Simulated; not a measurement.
**RbLuS2: C interstitial**

Level of theory: PBEsol, no spin polarisation, scalar-relativistic; plane waves to 420 eV (PAW set soft_2), k-mesh 2×2×2 shifted by half a step.

The relaxed host crystal (Kohn–Sham gap 2.07 eV):

```cif
data_structure
_symmetry_space_group_name_H-M 'P 1'
_symmetry_Int_Tables_number 1
_cell_length_a 7.8794
_cell_length_b 7.8794
_cell_length_c 7.8794
_cell_angle_alpha 28.900
_cell_angle_beta 28.900
_cell_angle_gamma 28.900
_cell_volume 101.04
loop_
_atom_site_label
_atom_site_type_symbol
_atom_site_fract_x
_atom_site_fract_y
_atom_site_fract_z
_atom_site_occupancy
Rb1 Rb 0.50000 0.50000 0.50000 1
Lu1 Lu 0.00000 0.00000 0.00000 1
S1 S 0.26974 0.26974 0.26974 1
S2 S 0.73026 0.73026 0.73026 1
```

Supercell of 28 atoms, rows of the matrix [[-1,0,2],[2,-1,0],[0,2,-1]] times the cell vectors; C interstitial at (0.375, 0.375, 0.375) in fractions of the cell above. Atoms are relaxed at the host's cell, from a start shaken by 0.05 Å near the defect.

Nearest atoms to the added C: relaxed S 1.85 Å, S 1.85 Å, Lu 2.30 Å, Lu 2.30 Å, Lu 2.41 Å.

The largest move of an atom from its ideal place is 0.8 Å, so the cell rearranged and didn't merely relax.

```tsv
charge	gap of the cell on the mesh (eV)	carriers
0	1.52	none in the bands
```

On this mesh the host's own supercell has a gap of 2.36 eV.

Formation energy of the neutral defect: 4.87 eV, taking atoms from and to the elements' standard states (no corrections for gases), so it belongs to those chemical potentials alone.

Caveats: semilocal functionals make gaps too small, which shifts levels too; small supercell, so energies and levels can be off by tenths of an eV; one random start near the defect, so other minima are possible.

Cost: 5 of the runs behind this (inputs of 4 to 29 atoms) took 4.7 s to 4.6 min of wall time each (median 7.3 s), on 8 threads of Arm Neoverse V1. Among them: PBEsol single point (28 atoms), 7.3 s; PBEsol cell relaxation (2 runs, 4 atoms), 6 to 9.4 s each; PBEsol relaxation (29 atoms), 4.6 min. Launch command: `dft run input.yaml --threads 8 --pin off --max-ram 14336MiB --backend cpu --events-out ev --progress --plain --runs-dir out`. This isn't a like-for-like benchmark. The machines were shared, so the times are rough. The program was a development build.
